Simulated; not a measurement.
Harmonic frequencies (cm⁻¹) at PBE0-D4/def2-TZVP from the program: 36, 94, 178, 260, 284, 315, 400, 597, 731, 797, 813, 911, 929, 955, 1331, 2196, 2232, 3896.

Each molecule was computed in one conformer, which needn't be the lowest.

Problem. Which molecule is it?
A. `O[SiH2]B(F)Br`
B. `[Cl][Sb]([SeH])[TeH]`
C. `NC(N)=O`
D. `OB(F)[SiH2]Br`

Solution. A.

Wall times of runs on species here: PBE0-D4/def2-TZVP vibrational analysis (4 runs), 42 s to 4 min each. They ran on 4 threads of Arm Neoverse N1 or Arm Neoverse V1 (where recorded). Some shared hosts; development build.
